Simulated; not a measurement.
The calculation used an electronic-structure code, DFT PBE, scalar-relativistic, plane waves, PAW. All cells share a 420 eV cutoff and Γ-centred k meshes spaced at most about 0.3 Å⁻¹ (about 0.25 or finer for metals, 2π included). No spin polarisation.

Temperature and zero-point effects are left out.

Question: Order these relaxed structures of Si3Br2 by energy, lowest first, with the energy over the lowest of them.
A.

```xyz
10
Lattice="8.7706 0.0000 0.0000 0.0000 8.7706 0.0000 0.0000 0.0000 3.1806" Properties=species:S:1:pos:R:3 pbc="T T T"
Si    0.0000    0.0000    0.0000
Si    4.3853    4.3853    0.0000
Si    1.9206    6.3059    1.5903
Si    2.4647    1.9206    1.5903
Si    6.8500    2.4647    1.5903
Si    6.3059    6.8500    1.5903
Br    3.2832    7.6685    0.0000
Br    1.1021    3.2832    0.0000
Br    5.4874    1.1021    0.0000
Br    7.6685    5.4874    0.0000
```

B.

```xyz
5
Lattice="0.0000 3.3927 5.6977 3.2019 0.0000 5.6977 3.2019 3.3927 0.0000" Properties=species:S:1:pos:R:3 pbc="T T T"
Si    3.2019    3.3927    0.0234
Si    3.2019    4.7261    7.0414
Si    3.2019    2.0593    7.0414
Br    4.7456    3.3927    4.1396
Br    1.6582    3.3927    4.1396
```

C.

```xyz
5
Lattice="4.2417 2.4490 2.1359 -4.2417 2.4490 2.1359 0.0000 -4.8979 2.1359" Properties=species:S:1:pos:R:3 pbc="T T T"
Si   -2.1209    1.2245    1.0679
Si    2.1209    1.2245    1.0679
Si    0.0000   -2.4490    1.0679
Br    0.0000    0.0000    4.6972
Br    0.0000    0.0000    1.7105
```

Answer: B (0 meV/atom), C (281 meV/atom), A (336 meV/atom). Forms: B Fmm2; C R-3m; A P4/mbm. Counting Br atoms around Si (those within 1.25 times the shortest such distance or 1.15 times the sum of covalent radii; the shortest distance is added where it exceeds 1.18 times the sum of covalent radii; a slash parts the counts of unlike sites): B has Si 2/8 from 3.5 Å; C has Si 2; A has Si 2/4 from 3.5 Å. B holds Si–Si units of three or more atoms (shortest 2.45 Å) (bonds between like non-metal atoms; other contacts aren't counted). All come from invented guesses. The lowest form computed isn't among them: it has space group P-3m1 (No. 164), 32.3 Å³/atom and lies 0.41 eV/atom below the best shown. Even the lowest of the cells shown lies +0.49 eV/atom against the elements.

No dispersion correction is applied, so the spacing and binding between layers, chains or molecules are poorly described (Fmm2, P4/mbm), and this can change margins and order among such cells. Cells relaxed within their symmetry can be saddle points. Some structure types and database cells were kept out of the candidates from the start, so a known form may be missing.
